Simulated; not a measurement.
Input

```yaml
crystal:
  lattice:
    - [4.0946600464, 0.0, 0.0]
    - [-2.0473300232, 3.54607962, 0.0]
    - [0.0, 0.0, 2.4813684076]
  atoms:
    - { symbol: Ni, position: [0.0, 0.0, 0.0], spin: 0.65 }
    - { symbol: Ni, position: [0.3333333333, 0.6666666667, 0.5], spin: 0.694 }
    - { symbol: Ni, position: [0.6666666667, 0.3333333333, 0.5], spin: 0.694 }
hamiltonian:
  xc: pbe
  pseudopotentials:
    kind: paw
    paw:
      Ni: "pseudopotentials/Ni.paw"
basis:
  ecutwfc: 420
  fft_grid_basis: typed
kpoints:
  mp_grid: { grid: [10, 10, 15], shift: [0, 0, 0] }
magnetization:
  spin_polarized: true
scf:
  occupations: { method: fermi_dirac, width: 0.05 }
  lower_state_search: "off"
output:
  stress: true
```

and its output:

```
Engine: dft, x86_64-unknown-linux-gnu
Pseudopotentials: kind: paw
Pseudopotential: Ni, paw, valence charge 18, recommended cutoff 420 eV (normal) 
Functional definition: PBE
  parameter kappa = 0.804
  parameter beta = 0.06672455060314922
  exchange = pbe_x(kappa = kappa, mu = beta*pi^2/3)
  correlation = pbe_c(beta = beta)
Crystal: 3 atoms, lattice volume = 36.029 Å³
Basis set: ecut = 420 eV, 681 PW (Γ)
Bands: 34, of which v1, the nominal top of the filled ones, is band 27 counted from 1 (26 counted from 0)
Symmetry: 24 space group operations
Space group: P6/mmm (ITA 191), of the structure as read, at distance tolerance 3.3e-5 Å
Magnetic group: BNS 191.233 (UNI 1463), of the structure as read, at distance tolerance 3.3e-5 Å
k-points: 112 of 1500
Non-local potential: Ni, projectors of the file, l = 0: 3, l = 1: 2, l = 2: 3, l = 3: 1
PAW form: soft (Blöchl's): semilocal exchange-correlation on the pseudo side does not see the compensation charge
PAW one-centre angular grid: Ni, 590 points (default); XC on 64 Gauss nodes
Initial density: superposition of atomic densities (chi_scale 0.1, normalization cell)
Starting moments: Σ|m| = 2.038 μB on 3 of 3 sites
Initial wavefunctions: pseudopotential atomic-orbital guess
Functional: x = pbe(κ = 0.804, μ = 0.2195149727645171), c = pbe(β = 0.06672455060314922)
iter 1 solved again at ethr=1.49e-3 eV; its pass at ethr=3.10e-3 eV (dr2=8.04e-1 eV) is discarded
SCF iter   1: F=—  HF=-17518.740526 eV  |F-HF|=—  |Δ(HF+E_count)|=         —  Δρ=3.90e-2 (↑3.90e-2 ↓2.90e-2)  dr2=8.03e-1  dr2_m=4.51e-2  M=1.837 μB ∫|m|=1.918 μB  β_m=0.30  ethr=1.49e-3  ⟨swp⟩=1.0  Hψ=34376  notcnv=0
SCF iter   2: F=—  HF=-17518.708511 eV  |F-HF|=—  |Δ(HF+E_count)|=   3.20e-2  Δρ=3.01e-2 (↑1.90e-2 ↓3.01e-2)  dr2=4.25e-1  dr2_m=6.93e-2  M=1.871 μB ∫|m|=1.985 μB  β_m=0.30  ethr=1.49e-3  ⟨swp⟩=2.7  Hψ=12023  notcnv=0
SCF iter   3: F=—  HF=-17519.319905 eV  |F-HF|=—  |Δ(HF+E_count)|=   6.11e-1  Δρ=1.97e-1 (↑4.76e-2 ↓1.97e-1)  dr2=1.95e1  dr2_m=1.89e0  M=1.996 μB ∫|m|=2.142 μB  β_m=0.30  ethr=7.87e-4  ⟨swp⟩=3.0  Hψ=12720  notcnv=0  defer=201
SCF iter   4: F=—  HF=-17518.695159 eV  |F-HF|=—  |Δ(HF+E_count)|=   6.25e-1  Δρ=1.91e-2 (↑1.91e-2 ↓9.45e-3)  dr2=2.01e-1  dr2_m=2.52e-2  M=1.910 μB ∫|m|=2.080 μB  β_m=0.30  ethr=7.87e-4  ⟨swp⟩=2.8  Hψ=12056  notcnv=0  defer=239
SCF iter   5: F=—  HF=-17518.697465 eV  |F-HF|=—  |Δ(HF+E_count)|=   2.31e-3  Δρ=4.53e-2 (↑6.15e-3 ↓4.53e-2)  dr2=5.72e-1  dr2_m=1.99e-1  M=1.882 μB ∫|m|=2.069 μB  β_m=0.30  ethr=3.73e-4  ⟨swp⟩=2.0  Hψ=10146  notcnv=0  defer=238
SCF iter   6: F=—  HF=-17518.689113 eV  |F-HF|=—  |Δ(HF+E_count)|=   8.35e-3  Δρ=1.29e-2 (↑8.54e-3 ↓1.29e-2)  dr2=8.87e-3  dr2_m=3.75e-2  M=1.923 μB ∫|m|=2.126 μB  β_m=0.30  ethr=3.73e-4  ⟨swp⟩=2.0  Hψ=8527  notcnv=0  defer=240
SCF iter   7: F=—  HF=-17518.692635 eV  |F-HF|=—  |Δ(HF+E_count)|=   3.52e-3  Δρ=1.20e-2 (↑6.86e-3 ↓1.20e-2)  dr2=1.14e-2  dr2_m=2.85e-2  M=1.933 μB ∫|m|=2.150 μB  β_m=0.30  ethr=1.64e-5  ⟨swp⟩=1.0  Hψ=7556  notcnv=0  defer=240
Mixer restart at iter 7: flushing history
spin-set hold released at iteration 7 (site moments contracting): the magnetisation degrees of freedom join the quasi-Newton model from the next iteration; the mixer history was flushed
SCF iter   8: F=—  HF=-17518.714849 eV  |F-HF|=—  |Δ(HF+E_count)|=   2.22e-2  Δρ=3.39e-2 (↑1.32e-2 ↓3.39e-2)  dr2=6.73e-1  dr2_m=4.68e-2  M=1.958 μB ∫|m|=2.189 μB  β_m=0.10  ethr=1.64e-5  ⟨swp⟩=2.0  Hψ=11969  notcnv=0  defer=240  recentre
SCF iter   9: F=—  HF=-17518.697531 eV  |F-HF|=—  |Δ(HF+E_count)|=   1.73e-2  Δρ=2.28e-2 (↑4.90e-3 ↓2.28e-2)  dr2=1.38e-1  dr2_m=5.51e-2  M=1.932 μB ∫|m|=2.152 μB  β_m=0.01  ethr=1.64e-5  ⟨swp⟩=2.0  Hψ=13277  notcnv=0  defer=240
SCF iter  10: F=—  HF=-17518.693580 eV  |F-HF|=—  |Δ(HF+E_count)|=   3.95e-3  Δρ=7.21e-3 (↑7.21e-3 ↓7.06e-3)  dr2=5.48e-4  dr2_m=1.65e-2  M=1.940 μB ∫|m|=2.163 μB  β_m=0.01  ethr=1.64e-5  ⟨swp⟩=2.0  Hψ=9428  notcnv=0  defer=240
SCF iter  11: F=—  HF=-17518.695220 eV  |F-HF|=—  |Δ(HF+E_count)|=   1.64e-3  Δρ=7.10e-3 (↑6.11e-3 ↓7.10e-3)  dr2=4.16e-4  dr2_m=1.44e-2  M=1.944 μB ∫|m|=2.176 μB  β_m=0.01  ethr=1.01e-6  ⟨swp⟩=2.2  Hψ=10535  notcnv=0  defer=240
SCF iter  12: F=—  HF=-17518.696771 eV  |F-HF|=—  |Δ(HF+E_count)|=   1.55e-3  Δρ=5.78e-3 (↑5.78e-3 ↓4.55e-3)  dr2=5.18e-4  dr2_m=8.72e-3  M=1.948 μB ∫|m|=2.190 μB  β_m=0.02  ethr=7.71e-7  ⟨swp⟩=2.0  Hψ=10932  notcnv=0  defer=240
SCF iter  13: F=—  HF=-17518.698927 eV  |F-HF|=—  |Δ(HF+E_count)|=   2.16e-3  Δρ=3.42e-3 (↑3.42e-3 ↓2.16e-3)  dr2=1.64e-3  dr2_m=2.25e-3  M=1.965 μB ∫|m|=2.229 μB  β_m=0.05  ethr=7.71e-7  ⟨swp⟩=2.0  Hψ=10810  notcnv=0  defer=240
SCF iter  14: F=—  HF=-17518.699345 eV  |F-HF|=—  |Δ(HF+E_count)|=   4.17e-4  Δρ=1.23e-3 (↑8.97e-4 ↓1.23e-3)  dr2=1.81e-4  dr2_m=1.77e-4  M=1.981 μB ∫|m|=2.272 μB  β_m=0.27  ethr=7.71e-7  ⟨swp⟩=2.0  Hψ=10858  notcnv=0  defer=240
SCF iter  15: F=—  HF=-17518.699395 eV  |F-HF|=—  |Δ(HF+E_count)|=   4.98e-5  Δρ=1.32e-3 (↑5.71e-4 ↓1.32e-3)  dr2=5.27e-4  dr2_m=1.63e-4  M=1.983 μB ∫|m|=2.271 μB  β_m=0.62  ethr=3.34e-7  ⟨swp⟩=2.0  Hψ=11489  notcnv=0  defer=240
SCF iter  16: F=—  HF=-17518.699594 eV  |F-HF|=—  |Δ(HF+E_count)|=   2.00e-4  Δρ=1.59e-3 (↑7.13e-4 ↓1.59e-3)  dr2=1.24e-3  dr2_m=1.18e-4  M=1.985 μB ∫|m|=2.271 μB  β_m=0.48  ethr=3.34e-7  ⟨swp⟩=2.0  Hψ=11637  notcnv=0  defer=240
SCF iter  17: F=—  HF=-17518.699506 eV  |F-HF|=—  |Δ(HF+E_count)|=   8.81e-5  Δρ=4.29e-4 (↑1.56e-4 ↓4.29e-4)  dr2=7.88e-5  dr2_m=1.23e-5  M=1.987 μB ∫|m|=2.272 μB  β_m=0.74  ethr=3.34e-7  ⟨swp⟩=2.0  Hψ=10857  notcnv=0  defer=240
SCF iter  18: F=—  HF=-17518.699510 eV  |F-HF|=—  |Δ(HF+E_count)|=   3.37e-6  Δρ=3.75e-4 (↑6.40e-5 ↓3.75e-4)  dr2=5.89e-5  dr2_m=8.16e-6  M=1.988 μB ∫|m|=2.272 μB  β_m=0.66  ethr=1.46e-7  ⟨swp⟩=1.0  Hψ=7377  notcnv=0  defer=240
SCF iter  19: F=—  HF=-17518.699508 eV  |F-HF|=—  |Δ(HF+E_count)|=   1.67e-6  Δρ=4.25e-5 (↑9.87e-6 ↓4.25e-5)  dr2=6.96e-7  dr2_m=1.17e-7  M=1.988 μB ∫|m|=2.272 μB  β_m=0.83  ethr=1.09e-7  ⟨swp⟩=1.0  Hψ=7376  notcnv=0  defer=240
SCF iter  20: F=-17518.699508 eV  HF=-17518.699508 eV  |F-HF|=1.80e-8  |Δ(HF+E_count)|=   4.85e-8  Δρ=9.93e-6 (↑4.83e-6 ↓9.93e-6)  dr2=2.85e-8  dr2_m=7.30e-9  M=1.988 μB ∫|m|=2.271 μB  ethr=1.85e-10  ⟨swp⟩=3.1  Hψ=28409  notcnv=0
SCF 1 converged in 20 iterations: F = -17518.699508 eV  dr2 = 2.85e-8
SCF converged after 20 iterations
Magnetization: 1.9878 μB (27.9939 up, 26.0061 down)
Absolute magnetization: 2.2735 μB (∫|ρ↑−ρ↓|, with the PAW one-centre terms)
Spin contamination: 0.0259 ħ² per cell (⟨S²⟩ above its minimum at these occupations)
Per-site moments (μB) at R_I (Å): [(0.6782518499127961, 1.0235644681350002), (0.7213655860077534, 0.9751718955059904), (0.7213655860077537, 0.9751718955059904)]
Free energy (F): -17518.699508 eV
Harris-Foulkes:  -17518.699508 eV  (|F-HF|=1.80e-8)
Internal energy: -17518.642670 eV  (E = F + TS)
E sigma→0 (E₀):  -17518.671089 eV
Entropy (-TS):   -0.056838 eV (-18.946 meV/atom)
Fermi energy:    16.035467 eV
--- Per-component energies (eV) ---
  E_band       = -956.777108
  E_kinetic    = 842.058318
  E_local      = -10827.247893  (includes V_loc(G=0)·N_el)
  E_nonlocal   = 1911.454057
  E_hartree    = 4511.906183
  E_xc         = -251.523410
  E_vxc        = -324.131920  (∫ρ·V_xc dr)
  E_paw        = -4893.005993  (= ΣΔE_a)
  E_vpaw       = -1582.741311  (= ΣTr[D̂ρ^β])
  E_aug_tail   = 0.001690  (compensation charges beyond the density's cutoff)
  E_ewald      = -8812.285622
  E_smearing   = -0.056838  (= −TS)
  E_closure    = 0.000000  (closes the sum)
  Σ components = -17518.699508   (vs F -17518.699508, Δ=0.00e0)
--- Stress (GPa, compression-positive) ---
      -12.299090      -0.000000       0.000000
       -0.000000     -12.299090       0.000000
        0.000000       0.000000     -11.598196
  P = ⅓ Tr σ = -12.0655 GPa (-120.655 kbar)
```

Command:

```sh
dft run input.yaml --threads 1 --pin off --max-ram 3584MiB --backend cpu --events-out ev --progress --plain --runs-dir out
```

On 1 thread of Intel(R) Xeon(R) Platinum 8259CL CPU @ 2.50GHz (Skylake/Cascade Lake) (shared host) this took about 40 s of wall time and 40 s of CPU time.
